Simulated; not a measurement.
Theory: DFT PBE, scalar-relativistic, plane waves, PAW. Settings: cutoff 420 eV, Γ-centred meshes spaced at most about 0.3 Å⁻¹, and about 0.25 Å⁻¹ or finer for metals (2π included), Gaussian smearing. No spin polarisation.

Each guess is relaxed in cell and atoms at zero pressure, on a coarse mesh first where it starts far from rest and then on a converged one. The steps can't lower the symmetry of the start, but it can rise. Energies are static (0 K, no zero-point motion).

Two unrelaxed guesses for Si4Cl:

A.

```
Si Cl
1.0
    -2.82565    2.82565    2.82565
     2.82565   -2.82565    2.82565
     2.82565    2.82565   -2.82565
Si Cl
4 1
Direct
  0.00000 0.00000 0.50000
  0.50000 0.00000 0.00000
  0.00000 0.50000 0.00000
  0.50000 0.50000 0.50000
  0.00000 0.00000 0.00000
```

B.

```
Si Cl
1.0
    -2.22970    2.22970    4.21580
     2.22970   -2.22970    4.21580
     2.22970    2.22970   -4.21580
Si Cl
4 1
Direct
  0.24500 0.24500 0.00000
  0.75500 0.75500 0.00000
  0.50000 0.00000 0.50000
  0.00000 0.50000 0.50000
  0.00000 0.00000 0.00000
```

Problem. Which guess leads to the lower structure, and by how much?

Solution. B ends lower, by 0.46 eV/atom. A: Im-3m at 18.0 Å³/atom → Im-3m at 19.8 Å³/atom; B: I4/mmm at 16.8 Å³/atom → I4/mmm at 22.9 Å³/atom. Counting Si atoms around Cl (those within 1.25 times the shortest such distance or 1.15 times the sum of covalent radii; the shortest distance is added where it is long for a bond), the end of A has Cl 8 from 2.5 Å and the end of B has Cl 4. End of A. Conventional cell: a = 5.827 Å. Around Si lie 2 Cl at 2.52 Å and 6 Si at 2.91 Å; Cl has 8 Si at 2.52 Å. End of B. Conventional cell: a = 4.711 Å, c = 10.312 Å. Si on a site of symmetry 4mm is surrounded by 5 Si at 2.55–2.68 Å; Si on a site of symmetry mmm is surrounded by 2 Cl at 2.36 Å and 4 Si at 2.68 Å; Cl has 4 Si at 2.36 Å.

Cells without such a test can be saddle points. Shaken at random and relaxed again, the end of B falls into a cell with space group P-1 (No. 2), 0.58 eV/atom lower and the lowest form computed, so it is a saddle point or a shallow minimum. Even the lowest of the cells shown lies +0.64 eV/atom against the elements. Weakly bound directions are ill-defined at this level, which has no dispersion term (I4/mmm), and this can change margins and order among such cells. Some structure types and database cells were kept out of the candidates from the start, so a known form may be missing.
